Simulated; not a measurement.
Stability checks on a candidate for LiPbCl2

The structure comes from a generated guess, relaxed at this level; another structure or a mixture of phases may lie lower.

Method: DFT PBE, scalar-relativistic, plane waves, PAW. The final run on the 4-atom cell used 420 eV, a Γ-centred 12×12×6 mesh, 0.10 eV smearing and no spin polarisation.

```xyz
4
Lattice="3.5914 0.0000 0.0000 -1.7957 3.1102 0.0000 0.0000 0.0000 8.1124" Properties=species:S:1:pos:R:3 pbc="T T T"
Li    0.0000    0.0000    4.0562
Pb    0.0000    0.0000    0.0000
Cl    0.0000    2.0735    5.6605
Cl    0.0000    2.0735    2.4519
```

The zero of energy is the elements' standard structures at the same level (Cl₂ as a molecule); no fitted shifts are applied.

Problem. These tests were run: energy against the elements; phonons on a 2×2×1 q mesh. What do they show?

Solution.

```json
{"test": "energy against the elements", "result": "−1.20 eV/atom"}
{"test": "phonons on a 2×2×1 q mesh", "result": "imaginary modes down to 32i cm⁻¹"}
```

It fails one test: phonons on a 2×2×1 q mesh. So it isn't even a local minimum.

Spin–orbit coupling, which can matter for Pb, is left out. An odd number of electrons in the primitive cell allows no gap without spin; a larger cell or a magnetic state could open one. The run for the phonons used a 12×12×6 k mesh and Fermi–Dirac smearing of 0.15 eV.

Wall time of the runs, where recorded: PBE single point (4 atoms), 5.8 s; PBE cell relaxation (2 runs, 4 atoms), 96 s to 1.8 min each; PBE phonon run, 16 min. They ran on one thread of Intel Xeon at 2.5 GHz (Skylake/Cascade Lake). Each time covers all that its run computed. The hosts were shared with other jobs. The program was a development build.
